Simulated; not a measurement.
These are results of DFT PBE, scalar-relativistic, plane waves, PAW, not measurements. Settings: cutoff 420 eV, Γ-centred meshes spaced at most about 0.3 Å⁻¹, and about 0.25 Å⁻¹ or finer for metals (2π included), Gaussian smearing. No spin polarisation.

Each guess is relaxed in cell and atoms at zero pressure, on a coarse mesh first where it starts far from rest and then on a converged one. The steps can't lower the symmetry of the start, but it can rise. Energies are static (0 K, no zero-point motion).

Two unrelaxed guesses for Ga₂Te₃Pd:

A.

Space group P-3m1 (No. 164). a = 6.060 Å, b = 6.060 Å, c = 5.179 Å, α = 90.00°, β = 90.00°, γ = 120.00°
```json
{"atom": "Ga", "site": "2d", "symmetry": "3m.", "x": "0.6667", "y": "0.3333", "z": "0.3250"}
{"atom": "Te", "site": "3e", "symmetry": ".2/m.", "x": "0.5000", "y": "0.0000", "z": "0.0000"}
{"atom": "Pd", "site": "1b", "symmetry": "-3m.", "x": "0.0000", "y": "0.0000", "z": "0.5000"}
```

B.

Space group R-3m:H (No. 166). a = 6.163 Å, b = 6.163 Å, c = 14.584 Å, α = 90.00°, β = 90.00°, γ = 120.00°
| atom | site | symmetry | x | y | z |
| --- | --- | --- | --- | --- | --- |
| Ga | 6c | 3m | 0.3333 | 0.6667 | 0.2901 |
| Te | 9d | .2/m | 0.8333 | 0.1667 | 0.1667 |
| Pd | 3a | -3m | 0.0000 | 0.0000 | 0.0000 |

Question: Where do they end, and which end is lower?

Answer: B ends lower, by 0.52 eV/atom. A: P-3m1 at 27.5 Å³/atom → P6/mmm at 30.1 Å³/atom; B: R-3m at 26.6 Å³/atom → R-3m at 27.6 Å³/atom. Counting Te atoms around Ga and Pd (those within 1.25 times the shortest such distance or 1.15 times the sum of covalent radii, 1.27 where that leaves under three; the shortest distance is added where it exceeds 1.18 times the sum of covalent radii), the end of A has Ga 6, Pd 12 from 4.2 Å and the end of B has Ga 3, Pd 6. End of A. Conventional cell: a = 7.428 Å, c = 3.776 Å. Ga is surrounded by 6 Te at 2.86 Å, 2 Ga at 3.78 Å, 3 Ga at 4.29 Å and 3 Pd at 4.29 Å; Te is surrounded by 4 Ga at 2.86 Å, 6 Te at 3.71–3.78 Å and 4 Pd at 4.17 Å; Pd has 2 Pd at 3.78 Å, 12 Te at 4.17 Å and 6 Ga at 4.29 Å. End of B. Conventional cell: a = 7.668 Å, c = 9.753 Å. Ga is surrounded by 1 Ga at 2.79 Å, 3 Te at 2.89 Å and 1 Pd at 3.48 Å; Te has 2 Pd at 2.75 Å and 2 Ga at 2.89 Å; around Pd lie 6 Te at 2.75 Å and 2 Ga at 3.48 Å.

Ends held by symmetry can be saddle points. These runs have no spin–orbit coupling, which can matter for Te.
